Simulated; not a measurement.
**Zn2GaO2, before and after**

Recipe of this trial structure of Zn2GaO2: random cell by space group and Wyckoff sites (P6/mmm, No. 191). The dimensions are guesses.

start.cif

```cif
data_structure
_symmetry_space_group_name_H-M 'P 1'
_symmetry_Int_Tables_number 1
_cell_length_a 4.8709
_cell_length_b 4.8709
_cell_length_c 3.2514
_cell_angle_alpha 90.000
_cell_angle_beta 90.000
_cell_angle_gamma 120.000
_cell_volume 66.81
loop_
_atom_site_label
_atom_site_type_symbol
_atom_site_fract_x
_atom_site_fract_y
_atom_site_fract_z
_atom_site_occupancy
Zn1 Zn 0.33333 0.66667 0.50000 1
Zn2 Zn 0.66667 0.33333 0.50000 1
Ga1 Ga 0.00000 0.00000 0.50000 1
O1 O 0.33333 0.66667 0.00000 1
O2 O 0.66667 0.33333 0.00000 1
```

Theory: DFT PBE, scalar-relativistic, plane waves, PAW. Cutoff 420 eV, Gaussian smearing, Γ-centred meshes. Cell and atoms relax first on a coarse mesh and then on a finer one. In between, the cell is made exact in the group found at 0.06 Å. In metals the finer mesh still leaves noise of several meV/atom or more. The steps can't lower the symmetry of their start. No spin polarisation in the relaxation; trial moments died out in a coarse test.

end.cif

```cif
data_structure
_symmetry_space_group_name_H-M 'P 1'
_symmetry_Int_Tables_number 1
_cell_length_a 5.9556
_cell_length_b 5.9556
_cell_length_c 3.4951
_cell_angle_alpha 90.000
_cell_angle_beta 90.000
_cell_angle_gamma 120.000
_cell_volume 107.36
loop_
_atom_site_label
_atom_site_type_symbol
_atom_site_fract_x
_atom_site_fract_y
_atom_site_fract_z
_atom_site_occupancy
Zn1 Zn 0.33333 0.66667 0.50000 1
Zn2 Zn 0.66667 0.33333 0.50000 1
Ga1 Ga 0.00000 0.00000 0.50000 1
O1 O 0.33333 0.66667 0.00000 1
O2 O 0.66667 0.33333 0.00000 1
```

The symmetry stays P6/mmm (No. 191). The volume per atom grows by 60.7 %, from 13.4 to 21.5 Å³. The shortest distance goes from 1.63 Å (Zn–O) to 1.75 Å (Zn–O). The ratio c/a of the conventional cell changes by a factor of 0.88. The energy falls by about 0.40 eV/atom (the start's value is from the coarse mesh).

```yaml
Volume_per_atom: 21.5 Å³
Density: 3.6 g/cm³
Formation_energy: −0.33 eV/atom
Gap_on_the_6×6×10_mesh_of_the_5-atom_cell: 0 eV (a metal)
```

The zero of energy is the elements' standard structures at the same level (O₂ as a molecule); no fitted shifts are applied.

The last run used Gaussian smearing of 0.10 eV. Weakly bound directions are ill-defined at this level, which has no dispersion term. An odd number of electrons in the primitive cell allows no gap without spin; a larger cell or a magnetic state could open one. Symmetry constrained the relaxation, so the result can be a saddle point. In all, the 3 runs took 2.3 min on 1 thread of Arm Neoverse V1, with other jobs on the host. Another cell of Zn2GaO2 relaxed alike, in P-3m1, lies 0.56 eV/atom lower, so this cell isn't the stable form at this level.
